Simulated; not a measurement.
**Rocksalt alloy of MgO and CaO (30 of 32 Mg sites exchanged), 64 atoms**

PAW, plane waves. PBEsol relaxation of volume and atoms (shape held) at the single k point (¼, ¼, ¼) without its symmetry partners; single points on the relaxed atoms at the Γ point alone, onto which points of the small cell's zone fold. Arrangement: random. No spin–orbit coupling unless named.

Relaxed structure:

```xyz
64
Lattice="9.4772 0.0000 0.0000 0.0000 9.4772 0.0000 0.0000 0.0000 9.4772" Properties=species:S:1:pos:R:3 pbc="T T T"
O     2.3681    0.0067    9.4752
O     2.3688    0.0179    4.7384
O     2.3681    4.7403    9.4752
O     2.3687    4.7290    4.7384
O     7.1085    0.0180    9.4757
O     7.1100    0.0930    4.7399
O     7.1085    4.7290    9.4758
O     7.1099    4.6543    4.7396
O     9.4624    2.3735    9.4596
O     9.3894    2.3734    4.7498
O     9.4734    7.1119    9.3865
O     9.4650    7.1123    4.8256
O     4.7527    2.3734    9.4730
O     4.8282    2.3736    4.7413
O     4.7418    7.1120    9.4621
O     4.7552    7.1121    4.7524
O     9.4764    9.4677    2.3688
O     9.4749    9.3926    7.1048
O     9.4765    4.7567    2.3690
O     9.4752    4.8315    7.1050
O     4.7396    0.0017    2.3694
O     4.7391    9.4676    7.1063
O     4.7396    4.7453    2.3695
O     4.7391    4.7565    7.1063
O     2.3659    2.3734    2.3825
O     2.3525    2.3734    7.0923
O     2.3551    7.1121    2.3716
O     2.2796    7.1119    7.1033
O     7.1115    2.3736    2.4582
O     7.1200    2.3735    7.0187
O     7.1225    7.1122    2.3852
O     7.1958    7.1120    7.0949
Ca    9.4748    9.4628    9.4552
Ca    9.4582    0.0042    4.7567
Ca    9.4748    4.7615    9.4553
Ca    9.4582    4.7429    4.7568
Ca    4.7401    0.0042    9.4748
Ca    4.7595    0.0229    4.7399
Ca    4.7401    4.7428    9.4747
Ca    4.7595    4.7241    4.7399
Ca    2.3669    2.3734    9.4739
Ca    2.3669    2.3735    4.7395
Ca    2.3480    7.1121    9.4552
Ca    2.3480    7.1120    4.7578
Ca    7.1096    2.3735    9.4740
Ca    7.1280    7.1121    9.4551
Ca    7.1280    7.1120    4.7579
Ca    2.3676    0.0042    2.3698
Ca    2.3482    9.4625    7.1048
Ca    2.3675    4.7428    2.3699
Ca    2.3481    4.7615    7.1048
Ca    7.1100    0.0229    2.3895
Ca    7.1268    0.0042    7.0879
Ca    7.1101    4.7242    2.3895
Ca    7.1268    4.7427    7.0880
Ca    9.4570    2.3735    2.3896
Ca    9.4570    2.3735    7.0868
Ca    9.4753    7.1122    2.3706
Ca    4.7597    2.3735    2.3896
Ca    4.7596    2.3734    7.0867
Ca    4.7409    7.1121    2.3707
Ca    4.7408    7.1120    7.1053
Mg    7.1131    2.3733    4.7431
Mg    9.4717    7.1120    7.1019
```

Q: What are the mean bond lengths by pair (pairs within 1.2 times the sum of covalent radii, less contacts 15 % beyond the pair's median; cation–cation pairs of compounds aside; long ionic contacts are cut short by that bound)?

A: Ca–O 2.376 ± 0.027 Å (standard deviation, 180 bonds); Mg–O 2.281 ± 0.004 Å (standard deviation, 12 bonds).

Q: What gap lies between the top filled and the lowest empty level in the single points?

A: HSE06 5.38 eV (29 s on NVIDIA H100).
